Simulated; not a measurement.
## Charge transition levels of an added Li started as a split pair with a F atom in rocksalt LiF

Supercell of 65 atoms (a = 8.015 Å, b = 8.015 Å, c = 8.015 Å, α = 90.00°, β = 90.00°, γ = 90.00°), the single k point (¼, ¼, ¼) without its symmetry partners, the program with PAW and plane waves, without spin–orbit coupling. Each charge state was relaxed with PBEsol; other functionals are single points on PBEsol atoms; where several starts ran, each row takes the lowest. The valence top and gap of the host come from its small cell on a dense mesh, with the band extrema sought between the mesh points, lined up by the mean potential. Energies hold the monopole and alignment terms (assumed dielectric constant 9.0) and put the Fermi level at the host's valence top.

PBEsol (host gap 9.05 eV):

| charge | energy less that of q = +1 (eV) | moment (μB) | nearest atoms to the placed atom or the middle of the vacant sites (Å) |
| --- | --- | --- | --- |
| +1 | 0.000 | 0 (no spin) | F 1.73, F 1.73, F 1.74, F 1.74, Li 2.13, Li 2.13 |
| 0 | 8.799 | 1.0 | F 1.81, F 1.81, F 1.84, F 1.84, Li 2.17, Li 2.17 |
| −1 | 17.988 | 0 (no spin) | F 1.84, F 1.85, F 1.93, F 1.94, Li 2.19, Li 2.19 |

(1) Where do the PBEsol transition levels lie? A level (q/q′) is [E(q′) − E(q)]/(q − q′).

HSE06 (host gap 11.54 eV):

```tsv
charge	energy less that of q = +1 (eV)	moment (μB)	nearest atoms to the placed atom or the middle of the vacant sites (Å)
+1	0.000	0 (no spin)	F 1.73, F 1.73, F 1.74, F 1.74, Li 2.13, Li 2.13
0	10.606	1.0	F 1.81, F 1.81, F 1.84, F 1.84, Li 2.17, Li 2.17
−1	21.635	0 (no spin)	F 1.84, F 1.85, F 1.93, F 1.94, Li 2.19, Li 2.19
```

(2) Where do the HSE06 transition levels lie? A level (q/q′) is [E(q′) − E(q)]/(q − q′).

(3) By HSE06 the formation energies against the elements at the valence top are -5.81 eV (q = +1), 4.80 eV (q = 0), 15.83 eV (q = −1). Which of these states is stable with the Fermi level 2.88 eV above the valence top?

A level within a few tenths of an eV of an edge may be shallow, or near the edge only because that functional's gap is too small. A cell of this size at one k point can't place a shallow carrier.

Each state relaxed from few starts and may have missed a lower structure; the structure can change with the charge, also beyond the atoms listed.

A level outside the gap means that one of its two charge states isn't stable for a Fermi level in the gap, in this cell.

Answers

(1) Among the charges computed, from the valence top: (+1/0) at 8.80 eV; (0/−1) at 9.19 eV, above the gap.

(2) Among the charges computed, from the valence top: (+1/0) at 10.61 eV; (0/−1) at 11.03 eV.

(3) E(q) + q·E_F gives -2.93 eV (q = +1), 4.80 eV (q = 0), 12.95 eV (q = −1), so q = +1 (charges beyond the list could lie lower).

The added Li acts as a donor: in HSE06 the singly positive state is the lowest of the three charges over most of the gap, with both transition levels high in it. This follows from the closed 1s shell of Li⁺, which leaves the 2s electron to occupy a state derived from cation orbitals, far above the F 2p valence band. The shortest Li–F distances grow from 1.73 to 1.81 Å on going from the positive to the neutral state, as expected when the added electron weakens the cation's pull on the fluoride ions. PBEsol doesn't settle whether the neutral or negative centre binds its electrons, since its levels lie too close to the conduction edge.

The negative formation energy of -2.93 eV means that the Fermi level in question (3) couldn't be held in equilibrium with lithium metal: Li⁺ would form and raise it until acceptors, probably Li vacancies, compensated the charge. For the negative state, an open-shell triplet remains untested.

Cost: 16 timed runs behind this needed 0.3 s to 3.1 min of wall time each (median 8.4 s), on 7 to 8 threads of Arm Neoverse V2 (where recorded), plus one NVIDIA GB200 or GB300 GPU for 6 of the runs. Among them: PBEsol single point (5 runs), 0.3 to 11 s each on 7 to 8 threads, plus one NVIDIA GB300 GPU for one of the runs; PBEsol relaxation (2 runs, 65 atoms), 6.3 to 9 s each on one NVIDIA GB200 or GB300 GPU, with 8 threads; HSE06 single point (8 runs), 4.6 s to 3.1 min each on 7 to 8 threads, plus one NVIDIA GB200 or GB300 GPU for 3 of the runs. Launch command of the longest: `dft run in.yaml --threads 7 --pin off --max-ram 13300MiB --runs-dir r --events-out ev --progress --plain`. This isn't a like-for-like benchmark. Some machines were shared with other jobs. The program was a development build.
